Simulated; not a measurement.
RuN and its competing phases

The calculation used an electronic-structure code, DFT PBE, scalar-relativistic, plane waves, PAW. All cells share a 420 eV cutoff and Γ-centred k meshes spaced about 0.3 Å⁻¹ or finer (0.25 for metals, 2π included). No spin polarisation.

Formation energies are uncorrected and refer to the elements' standard structures at the same level (N₂ as a molecule).

Temperature and zero-point effects are left out. The cell is a metal run without spin; a magnetic state may lie lower.

The competitors are the elements and 1 reference phase of this chemical system (from databases or known types: RuN), relaxed at the same level; other known phases may be missing.

The candidate was reached from: BN type (F-43m).

```cif
data_structure
_symmetry_space_group_name_H-M 'F-43m'
_symmetry_Int_Tables_number 216
_cell_length_a 4.5470
_cell_length_b 4.5470
_cell_length_c 4.5470
_cell_angle_alpha 90.000
_cell_angle_beta 90.000
_cell_angle_gamma 90.000
_cell_volume 94.01
loop_
_atom_site_label
_atom_site_type_symbol
_atom_site_symmetry_multiplicity
_atom_site_Wyckoff_symbol
_atom_site_fract_x
_atom_site_fract_y
_atom_site_fract_z
_atom_site_occupancy
Ru1 Ru 4 a 0.00000 0.00000 0.00000 1
N1 N 4 c 0.25000 0.25000 0.25000 1
```

**Question.** Into what would it decompose?

**Answer.** Its formation energy is 0.267 eV/atom. The lowest competing mixture at this composition is this:

| phase | space group | source | share of atoms | ΔE_f (eV/atom) |
| --- | --- | --- | --- | --- |
| Ru | - | element | 0.5000 | 0.000 |
| N₂ gas | - | element | 0.5000 | 0.000 |

The mixture lies at 0.000 eV/atom, and the candidate lies 0.27 eV/atom above it. The same end was reached from a Materials Project cell. A listed cell this far over the hull points to a high-pressure or hypothetical entry, or to an error of the functional. It has the zinc blende type.
